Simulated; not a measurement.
Relaxing chromium (simple cubic)

All numbers below come from DFT, LDA (PW92), plane waves (420 eV) with PAW, scalar-relativistic. (PAW data from PBE, frozen cores regenerated.)

k-point mesh 13×13×13, Fermi-Dirac smearing 0.05 eV, starting moments 1.50 μB. Cell and atoms relax.

Starting structure:

```yaml
crystal:
  lattice:
    - [2.34843, 0.00000, 0.00000]
    - [0.00000, 2.34843, 0.00000]
    - [0.00000, 0.00000, 2.34843]
  atoms:
    - { symbol: Cr, position: [0.00000, 0.00000, 0.00000] }
```

Question: The pressure at the start is -16.5 GPa. By how much does the volume change?

Answer: From 12.95 to 11.87 Å³ per atom, -8.3 %. The final cell has a = 2.281 Å.

Question: How much energy does the relaxation gain?

Answer: 60.1 meV per atom.

Path of the relaxation (the plane waves are chosen anew near the end, which can shift the energy a little):

| step | E − E(final) (meV/atom) | V (Å³/atom) | P (GPa) | max force (eV/Å) |
| --- | --- | --- | --- | --- |
| 0 | 60.14 | 12.952 | -16.54 | 0.000 |
| 1 | 5.72 | 12.198 | -5.77 | 0.000 |
| 2 | -0.38 | 11.829 | 0.91 | 0.000 |
| 3 | -0.47 | 11.878 | -0.04 | 0.000 |
| 4 | 0.00 | 11.878 | -0.12 | 0.000 |
| 5 | -0.01 | 11.871 | 0.00 | 0.000 |
| 6 | 0.00 | 11.871 | 0.00 | 0.000 |

Question: Which magnetic state does it end in?

Answer: non-magnetic.

Time and hardware: the run behind this took 6.2 s of wall time on 2 threads of Arm Neoverse V2. The host was shared, and the program was a development build.
